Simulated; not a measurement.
input.yaml

```yaml
crystal:
  lattice:
    - [2.9784967899, 0.0, 0.0]
    - [-1.4892483949, 2.5794538852, 0.0]
    - [0.0, 0.0, 11.28473793]
  atoms:
    - { symbol: As, position: [1.0, 0.0, 0.0] }
    - { symbol: As, position: [1.0, 0.0, 0.5] }
    - { symbol: As, position: [0.3333333333, 0.6666666667, 0.25] }
    - { symbol: As, position: [0.6666666667, 0.3333333333, 0.75] }
hamiltonian:
  xc: blyp
  pseudopotentials:
    kind: paw
    paw:
      As: "pseudopotentials/As.paw"
basis:
  ecutwfc: 420
  fft_grid_basis: typed
kpoints:
  mp_grid: { grid: [14, 14, 4], shift: [0, 0, 0] }
magnetization:
  spin_polarized: false
scf:
  occupations: { method: fermi_dirac, width: 0.1 }
  lower_state_search: "off"
output:
  stress: true
  write_density: true
  write_potential: true
  elf: true
  volumetric_format: npy
```

Output

```
Engine: dft, aarch64-unknown-linux-gnu
Pseudopotentials: kind: paw
Pseudopotential: As, paw, valence charge 15, recommended cutoff 420 eV (normal) 
Functional definition: BLYP
  parameter beta = 0.0042
  parameter a = 0.04918
  parameter b = 0.132
  parameter c = 0.2533
  parameter d = 0.349
  exchange = b88_x(beta = beta)
  correlation = lyp_c(a = a, b = b, c = c, d = d)
Crystal: 4 atoms, lattice volume = 86.699 Å³
Basis set: ecut = 420 eV, 1657 PW (Γ), exchange–correlation on 40×40×160 points (8 copies of the dense FFT grid, shifted against one another)
Bands: 36, of which v1, the nominal top of the filled ones, is band 30 counted from 1 (29 counted from 0)
Symmetry: 24 space group operations
Space group: P63/mmc (ITA 194), of the structure as read, at distance tolerance 4.4e-5 Å
k-points: 72 of 784
Non-local potential: As, projectors of the file, l = 0: 2, l = 1: 2, l = 2: 3, l = 3: 1
PAW form: soft (Blöchl's): semilocal exchange-correlation on the pseudo side does not see the compensation charge
PAW frozen core: As, regenerated for the run's functional, and the local potential with it (the file was generated under x = pbe(κ = 0.804, μ = 0.2195149727645171), c = pbe(β = 0.06672455060314922))
PAW one-centre angular grid: As, 590 points (default); XC on 64 Gauss nodes
Initial density: superposition of atomic densities (neutral atoms: chi_scale 0, normalization atom), corrected by the library's trained network
Initial wavefunctions: pseudopotential atomic-orbital guess
Functional: x = b88, c = lyp
SCF iter   1: F=—  HF=-19464.161896 eV  |F-HF|=—  |Δ(HF+E_count)|=         —  Δρ=8.53e-3  dr2=6.60e-2  ethr=1.77e-3  ⟨swp⟩=5.6  Hψ=9188  notcnv=0
SCF iter   2: F=—  HF=-19464.145966 eV  |F-HF|=—  |Δ(HF+E_count)|=   1.59e-2  Δρ=5.44e-3  dr2=2.88e-2  ethr=1.10e-4  ⟨swp⟩=1.0  Hψ=3168  notcnv=0
SCF iter   3: F=—  HF=-19464.137080 eV  |F-HF|=—  |Δ(HF+E_count)|=   8.89e-3  Δρ=1.22e-3  dr2=1.21e-3  ethr=4.80e-5  ⟨swp⟩=3.0  Hψ=4770  notcnv=0
SCF iter   4: F=—  HF=-19464.136026 eV  |F-HF|=—  |Δ(HF+E_count)|=   1.05e-3  Δρ=7.64e-4  dr2=2.92e-4  ethr=2.02e-6  ⟨swp⟩=2.0  Hψ=4721  notcnv=0
SCF iter   5: F=—  HF=-19464.136048 eV  |F-HF|=—  |Δ(HF+E_count)|=   2.22e-5  Δρ=1.27e-4  dr2=1.22e-5  ethr=4.87e-7  ⟨swp⟩=2.0  Hψ=4722  notcnv=0
SCF iter   6: F=—  HF=-19464.136055 eV  |F-HF|=—  |Δ(HF+E_count)|=   6.90e-6  Δρ=5.25e-5  dr2=3.84e-6  ethr=2.03e-8  ⟨swp⟩=2.0  Hψ=4721  notcnv=0
SCF iter   7: F=—  HF=-19464.136056 eV  |F-HF|=—  |Δ(HF+E_count)|=   3.68e-7  Δρ=2.72e-5  dr2=8.59e-7  ethr=6.41e-9  ⟨swp⟩=2.0  Hψ=4720  notcnv=0
SCF iter   8: F=-19464.136056 eV  HF=-19464.136056 eV  |F-HF|=1.28e-8  |Δ(HF+E_count)|=   4.06e-7  Δρ=7.83e-6  dr2=6.83e-8  ethr=1.67e-10  ⟨swp⟩=6.0  Hψ=16541  notcnv=0
SCF 1 converged in 8 iterations: F = -19464.136056 eV  dr2 = 6.83e-8
SCF converged after 8 iterations
Free energy (F): -19464.136056 eV
Harris-Foulkes:  -19464.136056 eV  (|F-HF|=1.28e-8)
Internal energy: -19464.048348 eV  (E = F + TS)
E sigma→0 (E₀):  -19464.092202 eV
Entropy (-TS):   -0.087708 eV (-21.927 meV/atom)
Fermi energy:    10.754589 eV
--- Per-component energies (eV) ---
  E_band       = -916.422684
  E_kinetic    = 406.699242
  E_local      = -6328.211778  (includes V_loc(G=0)·N_el)
  E_nonlocal   = -2694.854426
  E_hartree    = 3533.553405
  E_xc         = -309.540656
  E_vxc        = -305.668802  (∫ρ·V_xc dr)
  E_paw        = -7384.300168  (= ΣΔE_a)
  E_vpaw       = 938.499870  (= ΣTr[D̂ρ^β])
  E_aug_tail   = 0.000030  (compensation charges beyond the density's cutoff)
  E_ewald      = -6688.176476
  E_core_change = 0.782478  (= ΣΔE_core)
  E_smearing   = -0.087708  (= −TS)
  E_closure    = 0.000000  (closes the sum)
  Σ components = -19464.136056   (vs F -19464.136056, Δ=0.00e0)
--- Stress (GPa, compression-positive) ---
        0.252250       0.000000      -0.000000
       -0.000000       0.252250      -0.000000
       -0.000000      -0.000000      -0.376996
  P = ⅓ Tr σ = 0.0425 GPa (0.425 kbar)
--- Band table (eV; the first three rows and the last of 72) ---
  k-point 0: bands = ["-25.4112", "-25.4112", "-25.4112", "-25.4112", "-25.3896", "-25.3892", "-25.3892", "-25.3892", "-25.3889", "-25.3889", "-25.3725", "-25.3725", "-25.3718", "-25.3718", "-25.3664", "-25.3660", "-25.3493", "-25.3493", "-25.3488", "-25.3488", "-3.3390", "-2.4524", "-2.4301", "-1.0268", "4.9881", "8.4826", "8.4943", "13.4362", "15.5564", "15.5564", "15.9398", "15.9398", "15.9444", "15.9444", "16.3822", "16.3822"]
  k-point 1: bands = ["-25.4112", "-25.4112", "-25.4112", "-25.4112", "-25.3895", "-25.3892", "-25.3891", "-25.3891", "-25.3890", "-25.3890", "-25.3724", "-25.3724", "-25.3719", "-25.3719", "-25.3664", "-25.3661", "-25.3492", "-25.3492", "-25.3489", "-25.3489", "-3.2798", "-2.8201", "-1.9968", "-1.1739", "5.2688", "7.1464", "9.9733", "12.8298", "15.5843", "15.5843", "15.7892", "15.7892", "16.1028", "16.1028", "16.3462", "16.3462"]
  k-point 2: bands = ["-25.4112", "-25.4112", "-25.4112", "-25.4112", "-25.3894", "-25.3894", "-25.3891", "-25.3891", "-25.3891", "-25.3891", "-25.3721", "-25.3721", "-25.3721", "-25.3721", "-25.3662", "-25.3662", "-25.3491", "-25.3491", "-25.3491", "-25.3491", "-3.1045", "-3.1045", "-1.5417", "-1.5417", "6.0352", "6.0352", "11.4950", "11.4950", "15.6649", "15.6649", "15.6649", "15.6649", "16.2462", "16.2462", "16.2462", "16.2462"]
  k-point 71: bands = ["-25.3971", "-25.3971", "-25.3893", "-25.3893", "-25.3844", "-25.3844", "-25.3818", "-25.3818", "-25.3752", "-25.3752", "-25.3695", "-25.3695", "-25.3665", "-25.3665", "-25.3591", "-25.3591", "-25.3570", "-25.3570", "-25.3435", "-25.3435", "1.6149", "1.6149", "1.8756", "1.8756", "6.6321", "6.6321", "7.2659", "7.2659", "7.7982", "7.7982", "8.5943", "8.5943", "11.3115", "11.3115", "11.9129", "11.9129"]
```

Time and hardware: the BLYP equation of state behind this (4 atoms in its input) took 7.8 s on 2 threads of Arm Neoverse V1. The host was shared with other jobs. The program was a development build.
